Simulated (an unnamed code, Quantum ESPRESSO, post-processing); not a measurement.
# honeycomb ZnO, layer by layer, part 5 of 7

Wanted: polarisability and band edges of honeycomb ZnO, layer by layer.

Quantum ESPRESSO 7.5; plane-wave DFT, PBEsol, GBRV ultrasoft pseudopotentials; geometry by the unnamed code with PAW datasets.

So far. Step 7 (Bands along a path, 1 layer: no field): Along this path the valence top lies at Γ and the conduction bottom at Γ. Step 13 (Potential by pp.x, 2 layers): The slope in the vacuum is 0.100 eV/Å for an applied 0.10 V/Å, as it should be.

**14. Bands along a path, 2 layers: no field**

File n2.f0.bands.in:

```
&control
  prefix = 'n2.f0.bands'
  outdir = './out'
  pseudo_dir = './pseudo'
  calculation = 'bands'
  tefield = .true.
  dipfield = .true.
/
&system
  ibrav = 0
  nat = 4
  ntyp = 2
  ecutwfc = 40
  ecutrho = 200
  occupations = 'smearing'
  smearing = 'fd'
  degauss = 0.004
  edir = 3
  emaxpos = 0.97
  eopreg = 0.04
  eamp = 0.0
  nbnd = 30
/
&electrons
  conv_thr = 1e-07
  mixing_beta = 0.4
  electron_maxstep = 120
  mixing_mode = 'local-TF'
/
ATOMIC_SPECIES
  O   15.9990  o_pbesol_v1.2.uspp.F.UPF
  Zn  65.3800  zn_pbesol_v1.uspp.F.UPF
CELL_PARAMETERS angstrom
  3.33328310526112 -0.00000000000000 0.00000000000000
  -1.66664155263056 2.88670784716161 -0.00000000000000
  0.00000000000000 -0.00000000000000 20.30000000000000
ATOMIC_POSITIONS crystal
  O   0.666666666667 0.333333333333 0.440278593645
  Zn  0.333333333333 0.666666666667 0.443720688852
  O   0.333333333333 0.666666666667 0.559722879197
  Zn  0.666666666667 0.333333333333 0.556277838305
K_POINTS crystal_b
4
  0.0000000000 0.0000000000 0.0000000000 12
  0.5000000000 0.0000000000 0.0000000000 12
  0.3333333333 0.3333333333 0.0000000000 12
  0.0000000000 0.0000000000 0.0000000000 1
```

Run with:

```bash
cp -r out/n2.f0.save out/n2.f0.bands.save
cp out/n2.f0.xml out/n2.f0.bands.xml
OMP_NUM_THREADS=1 mpirun -n 4 pw.x -nk 4 -in n2.f0.bands.in > n2.f0.bands.out
```

Log:

```text
[banner, memory and clock lines left out]
Program PWSCF v.7.5 starts

          URL

     Presently no symmetry can be used with electric field

     Atomic positions and unit cell read from directory:
     ./out/n2.f0.bands.save/

     G-vector sticks info

     bravais-lattice index     =            0
     lattice parameter (alat)  =       6.2990  a.u.
     unit-cell volume          =    1318.1586 (a.u.)^3
     number of atoms/cell      =            4
     number of atomic types    =            2
     number of electrons       =        52.00
     number of Kohn-Sham states=           30
     kinetic-energy cutoff     =      40.0000  Ry
     charge density cutoff     =     200.0000  Ry
     Exchange-correlation= SLA  PW   PSX  PSC
                           (   1   4  10   8   0   0   0)

     celldm(1)=   6.298992  celldm(2)=   0.000000  celldm(3)=   0.000000
     celldm(4)=   0.000000  celldm(5)=   0.000000  celldm(6)=   0.000000

     crystal axes: (cart. coord. in units of alat)
               a(1) = (   1.000000  -0.000000   0.000000 )
               a(2) = (  -0.500000   0.866025  -0.000000 )
               a(3) = (   0.000000  -0.000000   6.090092 )

     reciprocal axes: (cart. coord. in units 2 pi/alat)
               b(1) = (  1.000000  0.577350  0.000000 )
               b(2) = (  0.000000  1.154701  0.000000 )
               b(3) = (  0.000000  0.000000  0.164201 )

     PseudoPot. # 1 for O  read from file:
     ./pseudo/o_pbesol_v1.2.uspp.F.UPF
     Pseudo is Ultrasoft + core correction, Zval =  6.0
     Generated by new atomic code, or converted to UPF format
     Using radial grid of  737 points,  5 beta functions with:
                l(1) =   0
                l(2) =   0
                l(3) =   1
                l(4) =   1
                l(5) =   2
     Q(r) pseudized with  8 coefficients,  rinner =    0.900   0.900   0.900
                                                       0.900   0.900

     PseudoPot. # 2 for Zn read from file:
     ./pseudo/zn_pbesol_v1.uspp.F.UPF
     Pseudo is Ultrasoft, Zval = 20.0
     Generated by new atomic code, or converted to UPF format
     Using radial grid of  943 points,  6 beta functions with:
                l(1) =   0
                l(2) =   0
                l(3) =   1
                l(4) =   1
                l(5) =   2
                l(6) =   2
     Q(r) pseudized with  8 coefficients,  rinner =    1.100   1.100   1.100
                                                       1.100   1.100

     atomic species   valence    mass     pseudopotential
     O                 6.00    15.99900     O ( 1.00)
     Zn               20.00    65.38000     Zn( 1.00)

     No symmetry found

   Cartesian axes

     site n.     atom                  positions (alat units)
         1        O      tau(   1) = (   0.5000000   0.2886751   2.6813370  )
         2        Zn     tau(   2) = (  -0.0000000   0.5773503   2.7022997  )
         3        O      tau(   3) = (  -0.0000000   0.5773503   3.4087637  )
         4        Zn     tau(   4) = (   0.5000000   0.2886751   3.3877831  )

     number of k points=    37  Fermi-Dirac smearing, width (Ry)=  0.0040
                       cart. coord. in units 2pi/alat
        k(    1) = (   0.0000000   0.0000000   0.0000000), wk =   0.0540541
        k(    2) = (   0.0416667   0.0240563   0.0000000), wk =   0.0540541
        k(    3) = (   0.0833333   0.0481125   0.0000000), wk =   0.0540541
        k(    4) = (   0.1250000   0.0721688   0.0000000), wk =   0.0540541
        k(    5) = (   0.1666667   0.0962250   0.0000000), wk =   0.0540541
        k(    6) = (   0.2083333   0.1202813   0.0000000), wk =   0.0540541
        k(    7) = (   0.2500000   0.1443376   0.0000000), wk =   0.0540541
        k(    8) = (   0.2916667   0.1683938   0.0000000), wk =   0.0540541
        k(    9) = (   0.3333333   0.1924501   0.0000000), wk =   0.0540541
        k(   10) = (   0.3750000   0.2165064   0.0000000), wk =   0.0540541
        k(   11) = (   0.4166667   0.2405626   0.0000000), wk =   0.0540541
        k(   12) = (   0.4583333   0.2646189   0.0000000), wk =   0.0540541
        k(   13) = (   0.5000000   0.2886751   0.0000000), wk =   0.0540541
        k(   14) = (   0.4861111   0.3127314   0.0000000), wk =   0.0540541
        k(   15) = (   0.4722222   0.3367877   0.0000000), wk =   0.0540541
        k(   16) = (   0.4583333   0.3608439   0.0000000), wk =   0.0540541
        k(   17) = (   0.4444444   0.3849002   0.0000000), wk =   0.0540541
        k(   18) = (   0.4305556   0.4089564   0.0000000), wk =   0.0540541
        k(   19) = (   0.4166667   0.4330127   0.0000000), wk =   0.0540541
        k(   20) = (   0.4027778   0.4570690   0.0000000), wk =   0.0540541
        k(   21) = (   0.3888889   0.4811252   0.0000000), wk =   0.0540541
        k(   22) = (   0.3750000   0.5051815   0.0000000), wk =   0.0540541
        k(   23) = (   0.3611111   0.5292377   0.0000000), wk =   0.0540541
        k(   24) = (   0.3472222   0.5532940   0.0000000), wk =   0.0540541
        k(   25) = (   0.3333333   0.5773503   0.0000000), wk =   0.0540541
        k(   26) = (   0.3055556   0.5292377   0.0000000), wk =   0.0540541
        k(   27) = (   0.2777778   0.4811252   0.0000000), wk =   0.0540541
        k(   28) = (   0.2500000   0.4330127   0.0000000), wk =   0.0540541
        k(   29) = (   0.2222222   0.3849002   0.0000000), wk =   0.0540541
        k(   30) = (   0.1944444   0.3367877   0.0000000), wk =   0.0540541
        k(   31) = (   0.1666667   0.2886751   0.0000000), wk =   0.0540541
        k(   32) = (   0.1388889   0.2405626   0.0000000), wk =   0.0540541
        k(   33) = (   0.1111111   0.1924501   0.0000000), wk =   0.0540541
        k(   34) = (   0.0833333   0.1443376   0.0000000), wk =   0.0540541
        k(   35) = (   0.0555556   0.0962250   0.0000000), wk =   0.0540541
        k(   36) = (   0.0277778   0.0481125   0.0000000), wk =   0.0540541
        k(   37) = (   0.0000000   0.0000000   0.0000000), wk =   0.0540541

     Dense  grid:    62903 G-vectors     FFT dimensions: (  30,  30, 180)

     Smooth grid:    45023 G-vectors     FFT dimensions: (  25,  25, 160)

     The potential is recalculated from file :
     ./out/n2.f0.bands.save/charge-density

     negative rho (up, down):  8.144E-04 0.000E+00

     Adding external electric field

     Computed dipole along edir(3) :
        Dipole               -0.0000 Ry au,         -0.0001 Debye
        Dipole field         -0.0000 Ry au,

        Potential amp.        0.0000 Ry
        Total length         36.8270 bohr

     Starting wfcs are   34 randomized atomic wfcs

     Band Structure Calculation
[...]
-3.4863  -2.7488   3.6333   3.8870   5.0618   5.4872

          k = 0.4722 0.3368 0.0000 (  5624 PWs)   bands (ev):

  -125.3554-125.3552 -79.7987 -79.7974 -79.6655 -79.6648 -79.6647 -79.6633
   -19.0721 -18.9100  -8.0918  -7.8120  -7.4349  -7.3741  -7.2904  -7.1968
    -6.8637  -6.6099  -6.5592  -6.4260  -5.7458  -5.6625  -4.3694  -3.8075
    -3.4574  -2.7456   3.6992   3.9527   5.0802   5.5011

          k = 0.4583 0.3608 0.0000 (  5620 PWs)   bands (ev):

  -125.3554-125.3552 -79.7986 -79.7974 -79.6655 -79.6648 -79.6647 -79.6634
   -19.0652 -18.9091  -8.0637  -7.8018  -7.4322  -7.3769  -7.2732  -7.1749
    -6.8720  -6.6097  -6.5681  -6.4162  -5.7477  -5.6634  -4.4799  -3.9145
    -3.4215  -2.7424   3.8041   4.0573   5.1113   5.5227

          k = 0.4444 0.3849 0.0000 (  5612 PWs)   bands (ev):

  -125.3554-125.3552 -79.7986 -79.7975 -79.6654 -79.6648 -79.6647 -79.6634
   -19.0558 -18.9082  -8.0256  -7.7878  -7.4284  -7.3801  -7.2504  -7.1465
    -6.8829  -6.6081  -6.5793  -6.4027  -5.7507  -5.6639  -4.6232  -4.0476
    -3.3811  -2.7410   3.9418   4.1936   5.1561   5.5504

          k = 0.4306 0.4090 0.0000 (  5614 PWs)   bands (ev):

  -125.3554-125.3552 -79.7986 -79.7975 -79.6654 -79.6648 -79.6647 -79.6635
   -19.0443 -18.9074  -7.9787  -7.7706  -7.4236  -7.3834  -7.2233  -7.1136
    -6.8956  -6.6038  -6.5923  -6.3850  -5.7552  -5.6634  -4.7906  -4.2010
    -3.3362  -2.7433   4.1044   4.3523   5.2160   5.5825

          k = 0.4167 0.4330 0.0000 (  5606 PWs)   bands (ev):

  -125.3554-125.3552 -79.7985 -79.7976 -79.6654 -79.6648 -79.6647 -79.6636
   -19.0309 -18.9072  -7.9250  -7.7507  -7.4182  -7.3868  -7.1940  -7.0785
    -6.9089  -6.6063  -6.5942  -6.3627  -5.7622  -5.6608  -4.9725  -4.3684
    -3.2869  -2.7507   4.2836   4.5219   5.2939   5.6180

          k = 0.4028 0.4571 0.0000 (  5604 PWs)   bands (ev):

  -125.3554-125.3552 -79.7985 -79.7976 -79.6654 -79.6649 -79.6647 -79.6636
   -19.0162 -18.9079  -7.8669  -7.7291  -7.4125  -7.3900  -7.1656  -7.0436
    -6.9218  -6.6206  -6.5756  -6.3357  -5.7741  -5.6549  -5.1586  -4.5429
    -3.2337  -2.7641   4.4705   4.6888   5.3933   5.6574

          k = 0.3889 0.4811 0.0000 (  5590 PWs)   bands (ev):

  -125.3554-125.3552 -79.7984 -79.7977 -79.6654 -79.6649 -79.6647 -79.6637
   -19.0005 -18.9098  -7.8075  -7.7072  -7.4071  -7.3929  -7.1414  -7.0117
    -6.9332  -6.6344  -6.5435  -6.3043  -5.7973  -5.6444  -5.3348  -4.7169
    -3.1774  -2.7842   4.6553   4.8391   5.5175   5.7033

          k = 0.3750 0.5052 0.0000 (  5598 PWs)   bands (ev):

  -125.3554-125.3552 -79.7983 -79.7977 -79.6654 -79.6649 -79.6647 -79.6637
   -18.9844 -18.9135  -7.7511  -7.6866  -7.4026  -7.3953  -7.1245  -6.9851
    -6.9422  -6.6467  -6.4930  -6.2707  -5.8474  -5.6284  -5.4783  -4.8815
    -3.1189  -2.8117   4.8261   4.9619   5.6638   5.7614

          k = 0.3611 0.5292 0.0000 (  5590 PWs)   bands (ev):

  -125.3554-125.3552 -79.7983 -79.7978 -79.6654 -79.6649 -79.6647 -79.6638
   -18.9685 -18.9194  -7.7029  -7.6694  -7.3993  -7.3971  -7.1154  -6.9653
    -6.9487  -6.6566  -6.4207  -6.2386  -5.9431  -5.6085  -5.5633  -5.0246
    -3.0594  -2.8470   4.9683   5.0514   5.8212   5.8402

          k = 0.3472 0.5533 0.0000 (  5576 PWs)   bands (ev):

  -125.3554-125.3552 -79.7982 -79.7979 -79.6654 -79.6649 -79.6647 -79.6638
   -18.9533 -18.9279  -7.6690  -7.6582  -7.3980  -7.3977  -7.1121  -6.9532
    -6.9526  -6.6631  -6.3255  -6.2135  -6.0730  -5.5942  -5.5921  -5.1274
    -3.0002  -2.8905   5.0669   5.1038   5.9471   5.9708

          k = 0.3333 0.5774 0.0000 (  5562 PWs)   bands (ev):

  -125.3554-125.3552 -79.7982 -79.7979 -79.6654 -79.6649 -79.6647 -79.6638
   -18.9395 -18.9392  -7.6555  -7.6553  -7.3978  -7.3977  -7.1114  -6.9540
    -6.9490  -6.6653  -6.2156  -6.2014  -6.2012  -5.5932  -5.5931  -5.1655
    -2.9427  -2.9425   5.1118   5.1124   6.0735   6.0931

          k = 0.3056 0.5292 0.0000 (  5592 PWs)   bands (ev):

  -125.3554-125.3552 -79.7983 -79.7978 -79.6654 -79.6650 -79.6647 -79.6638
   -18.9728 -18.9173  -7.6985  -7.6817  -7.4018  -7.3930  -7.1177  -6.9678
    -6.9486  -6.6559  -6.4294  -6.2285  -5.9243  -5.6257  -5.5302  -5.0400
    -3.0728  -2.8371   4.9644   5.0154   5.6111   6.2403

          k = 0.2778 0.4811 0.0000 (  5606 PWs)   bands (ev):

  -125.3554-125.3552 -79.7985 -79.7976 -79.6653 -79.6650 -79.6646 -79.6637
   -19.0215 -18.9062  -7.8129  -7.7502  -7.4078  -7.3801  -7.1622  -7.0331
    -6.9346  -6.6311  -6.5461  -6.2961  -5.6213  -5.5874  -5.3657  -4.7666
    -3.2364  -2.7524   4.6003   4.6147   5.2939   6.3480

          k = 0.2500 0.4330 0.0000 (  5620 PWs)   bands (ev):

  -125.3555-125.3552 -79.7987 -79.7974 -79.6652 -79.6650 -79.6644 -79.6636
   -19.0859 -18.9082  -7.9488  -7.8442  -7.4105  -7.3567  -7.2614  -7.1473
    -6.9137  -6.6039  -6.5777  -6.3484  -5.4543  -5.3767  -5.0429  -4.4262
    -3.4264  -2.6956   3.9959   4.1635   5.0724   6.3227

          k = 0.2222 0.3849 0.0000 (  5620 PWs)   bands (ev):

  -125.3555-125.3552 -79.7989 -79.7972 -79.6651 -79.6650 -79.6643 -79.6635
   -19.1643 -18.9242  -8.0685  -7.9411  -7.4082  -7.3872  -7.3219  -7.2919
    -6.8884  -6.5853  -6.5777  -6.3760  -5.2396  -5.1476  -4.6363  -4.0537
    -3.6246  -2.6701   3.3469   3.6901   4.8441   5.7069

          k = 0.1944 0.3368 0.0000 (  5622 PWs)   bands (ev):

  -125.3555-125.3552 -79.7991 -79.7970 -79.6650 -79.6648 -79.6642 -79.6634
   -19.2531 -18.9531  -8.1532  -8.0235  -7.5299  -7.4474  -7.3849  -7.2740
    -6.8622  -6.5756  -6.5753  -6.3951  -4.9592  -4.9229  -4.2297  -3.7769
    -3.6724  -2.6742   2.6987   3.2318   4.5715   5.1596

          k = 0.1667 0.2887 0.0000 (  5637 PWs)   bands (ev):

  -125.3555-125.3552 -79.7994 -79.7968 -79.6648 -79.6647 -79.6640 -79.6633
   -19.3475 -18.9920  -8.1986  -8.0827  -7.6644  -7.5984  -7.3525  -7.2152
    -6.8376  -6.5783  -6.5704  -6.4175  -4.7930  -4.6337  -3.9617  -3.6752
    -3.3022  -2.7000   2.0690   2.8033   4.2305   4.7361

          k = 0.1389 0.2406 0.0000 (  5649 PWs)   bands (ev):

  -125.3555-125.3552 -79.7995 -79.7967 -79.6647 -79.6645 -79.6638 -79.6632
   -19.4413 -19.0367  -8.2085  -8.1173  -7.7891  -7.7374  -7.3059  -7.1462
    -6.8160  -6.5844  -6.5684  -6.4478  -4.8602  -4.2896  -3.7361  -3.3336
    -2.9613  -2.7311   1.4670   2.4100   3.8591   4.4084

          k = 0.1111 0.1925 0.0000 (  5673 PWs)   bands (ev):

  -125.3556-125.3552 -79.7997 -79.7965 -79.6645 -79.6644 -79.6635 -79.6631
   -19.5284 -19.0825  -8.1920  -8.1311  -7.8986  -7.8585  -7.2474  -7.0692
    -6.7979  -6.5901  -6.5685  -6.4867  -5.0465  -3.9646  -3.3953  -3.0058
    -2.7487  -2.6575   0.8983   2.0536   3.5204   4.0203

          k = 0.0833 0.1443 0.0000 (  5649 PWs)   bands (ev):

  -125.3556-125.3552 -79.7999 -79.7964 -79.6644 -79.6643 -79.6633 -79.6631
   -19.6030 -19.1243  -8.1608  -8.1305  -7.9884  -7.9573  -7.1830  -6.9870
    -6.7833  -6.5913  -6.5719  -6.5322  -5.2573  -3.7111  -3.0046  -2.7360
    -2.6998  -2.4193   0.3690   1.7390   3.2451   3.6984

          k = 0.0556 0.0962 0.0000 (  5641 PWs)   bands (ev):

  -125.3556-125.3552 -79.8000 -79.7963 -79.6643 -79.6642 -79.6632 -79.6630
   -19.6601 -19.1577  -8.1273  -8.1230  -8.0549  -8.0303  -7.1225  -6.9030
    -6.7723  -6.6007  -6.5848  -6.5613  -5.4468  -3.5684  -2.6232  -2.5817
    -2.5256  -2.2439  -0.1075   1.4795   3.0445   3.4623

          k = 0.0278 0.0481 0.0000 (  5631 PWs)   bands (ev):

  -125.3556-125.3552 -79.8000 -79.7963 -79.6642 -79.6642 -79.6631 -79.6630
   -19.6960 -19.1792  -8.1151  -8.1045  -8.0936  -8.0755  -7.0790  -6.8214
    -6.7652  -6.6614  -6.5728  -6.5654  -5.5820  -3.5141  -2.4512  -2.4378
    -2.2529  -2.1385  -0.4889   1.3013   2.9229   3.3179

          k = 0.0000 0.0000 0.0000 (  5633 PWs)   bands (ev):

  -125.3556-125.3552 -79.8001 -79.7963 -79.6641 -79.6641 -79.6630 -79.6630
   -19.7082 -19.1866  -8.1114  -8.1114  -8.0913  -8.0913  -7.0631  -6.7627
    -6.7627  -6.7136  -6.5661  -6.5661  -5.6321  -3.5021  -2.3950  -2.3950
    -2.1038  -2.1038  -0.6541   1.2367   2.8822   3.2693

     XML data file, pseudopotentials, collected wavefunctions

```

This step gave:

```
dipole along the normal              : -2.08e-5 e·Å
valence top, on the run's zero       : -2.104 eV
conduction bottom, on the run's zero : -0.6541 eV
gap by band count                    : 1.450 eV
```

Band numbers count within the set of bands kept for display. Electronic bands along the path, in eV, zero at the highest filled level of the SCF mesh; v1 is the highest filled band, c1 the lowest empty one:

```csv
point,v4,v3,v2,v1,c1,c2,c3,c4
Γ,-0.29,-0.29,0.00,0.00,1.45,3.34,4.99,5.37
halfway,-1.69,-1.20,-0.77,-0.66,3.63,4.54,6.03,6.53
M,-2.17,-1.60,-1.40,-0.65,5.71,5.97,7.16,7.59
halfway,-2.87,-2.26,-1.18,-0.65,6.39,6.63,7.40,7.72
K,-3.49,-3.06,-0.84,-0.84,7.22,7.22,8.18,8.20
halfway,-1.86,-1.57,-1.20,-0.60,4.17,4.91,6.33,6.84
Γ,-0.29,-0.29,0.00,0.00,1.45,3.34,4.99,5.37
```

Along this path the valence top lies at Γ and the conduction bottom at Γ.

**15. Polarisability from the dipole between 0 and 0.1 V/A, 2 layers**

This step gave:

| Item | Value |
| --- | --- |
| polarisability a cell | 3.082 Å³ |
| sheet polarisability 4πα/A | 4.025 Å |

Table of change of the potential energy, second field less first by z:

z (Å), change of the potential energy, second field less first (eV) and a bar from the least value:
```
      0.0     -0.406 #######
      0.5     -0.763 
      1.0     -0.713 #
      1.5     -0.663 ##
      2.0     -0.613 ###
      2.5     -0.563 ####
      3.0     -0.513 #####
      3.5     -0.463 ######
      4.0     -0.413 #######
      4.5     -0.363 ########
      5.0     -0.313 #########
      5.5     -0.263 ##########
      6.0     -0.214 ###########
      6.5     -0.165 ############
      7.0     -0.117 #############
      7.5     -0.075 ##############
      8.0     -0.044 ##############
      8.5     -0.029 ###############
      9.0     -0.023 ###############
      9.5     -0.016 ###############
     10.0     -0.005 ###############
     10.5      0.010 ###############
     11.0      0.019 ################
     11.5      0.025 ################
     12.0      0.033 ################
     12.5      0.055 ################
     13.0      0.092 #################
     13.5      0.137 ##################
     14.0      0.185 ###################
     14.5      0.234 ####################
     15.0      0.284 #####################
     15.5      0.334 ######################
     16.0      0.384 #######################
     16.5      0.434 ########################
     17.0      0.484 #########################
     17.5      0.534 ##########################
     18.0      0.584 ###########################
     18.5      0.634 ############################
     19.0      0.684 #############################
     19.5      0.734 ##############################
     20.0      0.165 ###################
```

[end of part 5 of 7]

[Logs are printed without paths, hosts, clocks, repeated set-up lines and the standing remarks that a program may print on its own settings, such as how far it seeks lower states.]

[Hosts, paths, dates, database ids (printed as entryN), source tags and the programs' standing remarks are cut or masked in the printed files.]

[Maps of the electrostatic potential energy from the unnamed code leave out the sawtooth potential of an applied field or a dipole correction, so their vacuum need not be flat; planar profiles and work functions include it.]
